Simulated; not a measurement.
Recipe of this trial structure of Ti4AlN3: species swapped into a database cell of Mg3InAg4 (R-3m, No. 166), with N on the Mg sites, Al on the In sites and Ti on the Ag sites. Lengths were set from tabulated atomic sizes, so they are only a guess.

```yaml
crystal:
  lattice:
    - [2.03809, 1.17669, 6.68568]
    - [-2.03809, 1.17669, 6.68568]
    - [0.00000, -2.35338, 6.68568]
  atoms:
    - { symbol: Ti, position: [0.87358, 0.87358, 0.87358] }
    - { symbol: Ti, position: [0.37691, 0.37691, 0.37691] }
    - { symbol: Ti, position: [0.12642, 0.12642, 0.12642] }
    - { symbol: Ti, position: [0.62309, 0.62309, 0.62309] }
    - { symbol: Al, position: [0.00000, 0.00000, 0.00000] }
    - { symbol: N, position: [0.24910, 0.24910, 0.24910] }
    - { symbol: N, position: [0.75090, 0.75090, 0.75090] }
    - { symbol: N, position: [0.50000, 0.50000, 0.50000] }
```

These are results of an electronic-structure code, DFT PBE, scalar-relativistic, plane waves, PAW, not measurements. Cutoff 420 eV, Gaussian smearing, Γ-centred meshes. Cell and atoms relax first on a coarse mesh, the cell is then made exact in the group found at 0.06 to 0.08 Å, and last on a converged mesh; the steps can't lower the symmetry of their start. Collinear spin, starting moments Ti 1.0 (×4) μB; the moments died out early, so the last step has no spin.

A guess keeps its type if space group and coordination stay and the shape of the cell changes little (axis ratios within about 15 %, angles within 6°); the volume may change.

Question: Does this structure survive the relaxation?

Answer: It doesn't keep its type. The symmetry stays R-3m (No. 166). The volume per atom shrinks by 4.6 %, from 12.0 to 11.5 Å³. The shortest distance goes from 2.46 Å (Ti–N) to 2.07 Å (Ti–N). The ratio c/a of the conventional cell changes by a factor of 2.40. Counting neighbours within 15 % of an atom's shortest distance, the start has Al 8, N 8, Ti 8 and the end Al 12, N 6, Ti 3/6. In detail, at the end Ti on its first site is surrounded by 6 N at 2.12–2.14 Å and 12 Ti at 2.92–3.06 Å; Al has 6 Ti at 2.87 Å and 6 Al at 3.00 Å; N on a site of symmetry 3m is surrounded by 6 Ti at 2.07–2.12 Å; 2 more sites not described.

```
Ti Al N
1.0
     1.49779    0.86475   11.80671
    -1.49779    0.86475   11.80671
     0.00000   -1.72949   11.80671
Ti Al N
4 1 3
Direct
  0.86889 0.86889 0.86889
  0.39806 0.39806 0.39806
  0.13111 0.13111 0.13111
  0.60194 0.60194 0.60194
  0.00000 0.00000 0.00000
  0.23673 0.23673 0.23673
  0.76327 0.76327 0.76327
  0.50000 0.50000 0.50000
```

The last run used a 12×12×12 mesh for its 8-atom cell and Gaussian smearing of 0.10 eV. A structure relaxed within its symmetry needn't be a true minimum. Another cell of the same search, in P6_3/mmc, lies 42 meV/atom lower, so this cell isn't the stable form at this level.

In counts of neighbours, a slash parts the counts of unlike sites.

Time and hardware: 4 of the runs behind this (inputs of 8 to 16 atoms; 1 unconverged or failed) lasted 4.2 to 4.4 min of wall time each, on one thread of Arm Neoverse V2. Launch command: `dft run input.yaml --threads 1 --pin off --max-ram 2560MiB --backend cpu --events-out ev --progress --plain --runs-dir out`. The hosts were shared with other jobs. The program was a development build.
